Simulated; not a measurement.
**Orderings of Sc₂GaN₃ on the rock salt lattice**

The calculation used an electronic-structure code, DFT PBE, scalar-relativistic, plane waves, PAW. All cells share a 420 eV cutoff and Γ-centred k meshes spaced about 0.3 Å⁻¹ or finer (0.25 for metals, 2π included). No spin polarisation.

These are static total energies at zero pressure. Each row is a relaxed arrangement of Sc and Ga on shared sites of the rock salt type. The column n gives the unlike atoms among the 12 nearest shared sites, averaged over those sites; energies count from the lowest row.

```tsv
row	space group	source	atoms	n (of 12)	V (Å³/atom)	gap on mesh (eV)	ΔE (meV/atom)
1	P-3m1 (No. 164)	invented	6	4.00	10.89	0.84	0.0
2	I4/mmm (No. 139)	invented	6	5.33	11.01	0.48	?
3	C2/m (No. 12)	invented	12	6.00	10.95	1.01	26.9
4	Immm (No. 71)	invented	6	6.67	10.98	0.89	26.7
```

The cell of row 2:

```
CELL_PARAMETERS angstrom
-1.57776 1.57776 6.63602
1.57776 -1.57776 6.63602
1.57776 1.57776 -6.63602
ATOMIC_POSITIONS crystal
Sc 0.66306 0.66306 0.00000
Sc 0.33694 0.33694 0.00000
Ga 0.00000 0.00000 0.00000
N 0.16406 0.16406 0.00000
N 0.83594 0.83594 0.00000
N 0.50000 0.50000 0.00000
```

Question: Take rows 1 and 4 to fix a model with nearest pairs alone, and estimate the missing value.

Answer: The slope is (26.7 − 0.0)/(6.67 − 4.00) = 10 meV/atom for each unlike neighbour. At n = 5.33 that gives 0.0 + (10) × (5.33 − 4.00) = 13.3 meV/atom. The computed value is 24.5 meV/atom, so the model is off by -11.2. Nearest pairs aren't enough here: farther pairs and the strain of relaxing around atoms of unlike size count too.

Kohn–Sham gaps at this level usually fall short of measured ones. Only small cells were tried; in real samples the shared sites are often disordered. Some types were kept out of the candidates beforehand, so the set may lack a known form.

Wall time of the runs, where recorded: PBE cell relaxation (12 runs, 6 to 12 atoms), 11 s to 17 min each on one thread; PBE phonon run, 33 min on 3 threads. They ran on Arm Neoverse V1. Launch command of the longest: `dft run input.yaml --threads 3 --pin off --max-ram 7680MiB --backend cpu --events-out ev --progress --plain --runs-dir out`. This isn't a like-for-like benchmark. The hosts were shared, so the times are rough. The program was a development build.
